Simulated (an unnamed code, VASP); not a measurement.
La in VASP and in the unnamed code

The input INCAR:

```
SYSTEM = La
PREC     = Accurate       ! precision mode
ENCUT    = 600            ! plane-wave cutoff, eV
EDIFF    = 1E-6           ! SCF threshold, eV
ISMEAR   = -1             ! smearing method
SIGMA    = 0.1            ! smearing width, eV
LREAL    = .FALSE.        ! projectors in reciprocal space
LASPH    = .TRUE.         ! aspherical terms in the spheres
NELM     = 60             ! most SCF steps
ALGO     = Normal         ! electronic algorithm
ISIF     = 3              ! what is computed and relaxed
LWAVE    = .FALSE.        ! write WAVECAR
LCHARG   = .FALSE.        ! write CHGCAR
GGA      = RE             ! functional
IBRION   = 2              ! ionic algorithm
NSW      = 80             ! ionic steps
EDIFFG   = -0.01          ! ionic threshold
```

File KPOINTS:

```
Automatic mesh
0
G
  8 8 8
  0 0 0
```

Contents of POSCAR:

```
La
1.0
    0.0000000000      3.6965376151      3.6965376151
    3.6965376151      0.0000000000      3.6965376151
    3.6965376151      3.6965376151      0.0000000000
La
2
Direct
    0.1250000000      0.1250000000      0.1250000000
    0.8750000000      0.8750000000      0.8750000000
```

Input for the unnamed code:

```yaml
crystal:
  lattice:
    - [0.0, 3.6965376151, 3.6965376151]
    - [3.6965376151, 0.0, 3.6965376151]
    - [3.6965376151, 3.6965376151, 0.0]
  atoms:
    - { symbol: La, position: [0.125, 0.125, 0.125] }
    - { symbol: La, position: [0.875, 0.875, 0.875] }
hamiltonian:
  xc: revpbe
  pseudopotentials:
    kind: paw
    paw:
      La: "pseudopotentials/La.paw"
basis:
  ecutwfc: 420
  fft_grid_basis: typed
kpoints:
  mp_grid: { grid: [8, 8, 8], shift: [0, 0, 0] }
magnetization:
  spin_polarized: false
scf:
  occupations: { method: fermi_dirac, width: 0.1 }
relax:
  max_steps: 60
  f_tol: 0.01
  cell: {}
```

The cell was built by a generator and needn't be a form met in nature.

Alike in both runs: task relaxation of cell and atoms; functional revPBE; k mesh 8 × 8 × 8; occupations fermi-dirac, width 0.1 eV; no spin polarisation.

|  | VASP | unnamed code |
| --- | --- | --- |
| version | VASP 6.6.1 | unnamed code |
| potentials or method | VASP PAW PBE potentials, release 64 (La) | plane waves (420 eV) with PAW, scalar-relativistic |
| plane-wave cutoff (eV) | 600 | 420 |
| valence electrons in the cell | 22 | 22 |

```tsv
	VASP	unnamed code	unnamed code less VASP
relaxed volume (Å³/atom)	38.16	38.19	+0.035
relaxed cell length with the largest relative difference (Å)	4.761	4.763	+0.0015
energy change over the relaxation (meV/atom)	-214	-214	-0.6
```

Caveats: the volume moved by over 15 % (VASP); the PAW data sets were made with another functional, which shifts forces and pressure a little (VASP). Spin-orbit coupling is left out, which matters for the levels of La.

Time and hardware:

|  | VASP | unnamed code |
| --- | --- | --- |
| wall time | not given | 3.7 s |
| run on | 1 core | 2 threads |
| processor | Intel Xeon 6975P-C (Granite Rapids) | AMD EPYC 9R45 (Zen 5) |
| launch command | `mpirun -np 1 vasp_std > vasp.out` | `dft run input.yaml --threads 2 --pin off --max-ram 5120MiB --backend cpu --events-out ev --progress --plain --runs-dir out` |

Each time is that of a single run on a shared host, so it is rough. The unnamed code's time covers its whole relaxation, of 6 steps. The unnamed code was a development build.
